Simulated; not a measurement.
Computed with an electronic-structure code (plane waves, PAW, 500 eV cutoff): r²SCAN, scalar-relativistic, no spin polarisation, 10×10×10 k-mesh, Gaussian smearing of 0.05 eV; PAW files: the program's generated set soft_2.

A crystal of composition XAs, relaxed at this level of theory, gives this pattern between 10° and 80°.

Cu Kα1 powder pattern (kinematic, no thermal factors).
```
2θ (°)  relative intensity
 28.45                 100
 32.97                   2
 47.31                  70
 56.13                  42
 69.14                  11
 76.39                  17
```

Q: Which lattice and cell does the pattern come from?

A: Cubic, space group F-43m (No. 216), a = 5.430 Å, b = 5.430 Å, c = 5.430 Å, α = 90.00°, β = 90.00°, γ = 90.00°. The line positions fix the lattice at most, not the space group, and lines under 1 % of the strongest aren't listed; this is the group of the computed cell.

The calculation on XAs, where X is one element, gave:

```
Band gap                             : zero (metallic)
Density of states at the Fermi level : 0.47 states/(eV·atom)
Bader charges                        : X 0.00; As 0.00 e
Bulk modulus (Birch–Murnaghan)       : 137 GPa
Pressure derivative B0′              : 4.7
```

Sites: X on 4a, As on 4d.

Q: Which element is X?
A. Pd
B. Rh
C. Ru
D. Mo

A: C. X is Ru, so the compound is RuAs.

The cell came from substitution into a structure type; no database entry of this phase was matched, which doesn't show that none exists.

The cell is a metal with an odd number of electrons, and spin polarisation wasn't tried.

Run times: 6 of the runs behind this (r2SCAN single point; inputs of 2 atoms) took 4.3 to 29 s of wall time each (median 4.5 s), on 2 threads of Arm Neoverse V1. Launch command: `dft run input.yaml --threads 2 --pin off --max-ram 2662MiB --backend cpu --events-out ev --progress --plain --runs-dir out`. The hosts were shared, and the program was a development build.
